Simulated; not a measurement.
## TlI (zincblende): gap against strain (uniaxial along z, other directions held)

TlI built on the zincblende prototype, relaxed with r2SCAN, then strained (uniaxial along z, other directions held; changes of length per length, axes as in the cell below) with the atoms relaxed again within the symmetry that is left. Space group F-43m (No. 216), cubic; conventional cell a = 7.887 Å, 61.32 Å³ an atom. Tl has 4 I at 3.42 Å; I has 4 Tl at 3.42 Å. (Calculated; spin-unpolarised; the phase may be known or hypothetical.)

```
CELL_PARAMETERS angstrom
0.00000 3.94330 3.94330
3.94330 0.00000 3.94330
3.94330 3.94330 0.00000
ATOMIC_POSITIONS crystal
Tl 0.00000 0.00000 0.00000
I 0.25000 0.25000 0.25000
```

Gaps are the least over each mesh (HSE06 4×4×4 when unstrained) and the special points, which keep their unstrained names; stress is the change from the unstrained cell, compression positive.

```
strain (%)  gap, HSE06 (eV)  edges, HSE06  stress along the strain, r2SCAN (GPa)  energy rise, r2SCAN (meV/atom)
     -3.11            3.189         W → X                                      –                               –
     -0.33            3.304         W → X                                  +0.03                             0.0
     -0.32            3.305         W → X                                  +0.03                             0.0
       0.0            3.317         W → X                                   0.00                             0.0
      +5.8            3.394         W → X                                      –                               –
```

Between zero and the nearest strains the slope of the HSE06 gap against strain is +0.040 eV per percent for negative and +0.013 for positive strain.

Spin-orbit coupling is left out; in compounds of Pb, Bi, Tl or Hg it can lower a gap by up to about 1 eV, split its edges or invert the bands.

The meshes of the hybrids are coarse, so their gaps aren't converged to the digits shown.

For some runs the program warns that the potential is rough where the density is thin, which bears on the empty states there.

Wall times with 2 atoms in the input: r2SCAN single point (3 runs), 1.4 to 10 s each; HSE06 single point (5 runs), 18 s to 1.7 min each. They ran on 4 threads of AMD EPYC 9R45 (Zen 5) or Arm Neoverse N1 (where recorded). Launch command of the longest: `dft run input.yaml --threads 4 --pin off --max-ram 3686MiB --backend cpu --events-out ev --progress --plain --runs-dir out`. This isn't a like-for-like benchmark. Some hosts were shared, and the program was a development build.
